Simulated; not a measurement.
Structure: B3Sb2N, ordered on the zincblende lattice (Imm2) with 6 atoms a cell, at its r2SCAN minimum. Space group Imm2 (No. 44), orthorhombic; a = 3.414 Å, b = 10.062 Å, c = 4.741 Å in the conventional setting, 13.57 Å³ an atom. N is surrounded by 4 B at 1.54–1.93 Å; B is surrounded by 2 N at 1.93 Å and 2 Sb at 2.27 Å; Sb is surrounded by 4 B at 2.25–2.30 Å and 1 Sb at 3.28 Å; B is surrounded by 1 N at 1.54 Å and 3 Sb at 2.25–2.30 Å.

```xyz
6
Lattice="-1.7070 5.0309 2.3704 1.7070 -5.0309 2.3704 1.7070 5.0309 -2.3704" Properties=species:S:1:pos:R:3 pbc="T T T"
N     0.0000    0.0000   -0.0953
B     1.7070    0.0000    0.7994
Sb    0.0000    3.3888   -0.0021
B     1.7070    3.7411    1.4278
Sb    0.0000    6.6730   -0.0021
B     0.0000    1.2899    3.7982
```

The questions ask for values computed with an electronic-structure code on this geometry. (Calculated; non-magnetic; the phase may be known or hypothetical.)

(1) What gap does PBE give, and where are the band edges?

(2) What does PBE+SOC give for the gap (10×10×10 mesh)?

(3) What does r2SCAN give for the gap (10×10×10 mesh)?

Answers

(1) PBE gives no gap: the lowest nominally empty band dips 0.53 eV below the top of the last filled one (its bottom at G₀–X (0.10 of the way from G₀), the top at S–Γ (0.70 of the way from S)), so the cell is a metal or semimetal at this level.

(2) PBE+SOC gives no gap: the lowest nominally empty band dips 0.48 eV below the top of the last filled one (its bottom at G₀–X (0.10 of the way from G₀), the top at S–Γ (0.70 of the way from S)), so the cell is a metal or semimetal at this level.

(3) r2SCAN gives no gap: the lowest nominally empty band dips 0.51 eV below the top of the last filled one (its bottom at G₀–X (0.10 of the way from G₀), the top at S–Γ (0.70 of the way from S)), so the cell is a metal or semimetal at this level.

Only the levels marked +SOC include spin-orbit coupling.

Where an edge lies off the special points, it is a point of the mesh or the k point where a search put PBE's edge or least direct gap, reused for the other functionals, whose own edges may lie a little apart.

Timing: 5 timed runs behind this (inputs of 6 atoms) took 16 to 83 s of wall time each (median 54 s), on 4 threads of Arm Neoverse V1. For example: PBE band structure, 16 s; r2SCAN single point, 25 s; PBE relaxation, 54 s; r2SCAN relaxation, 55 s. Launch command: `dft run input.yaml --threads 4 --pin off --max-ram 6451MiB --backend cpu --events-out ev --progress --plain --runs-dir out`. Each time covers all that its run computed. The hosts were shared, and the program was a development build.
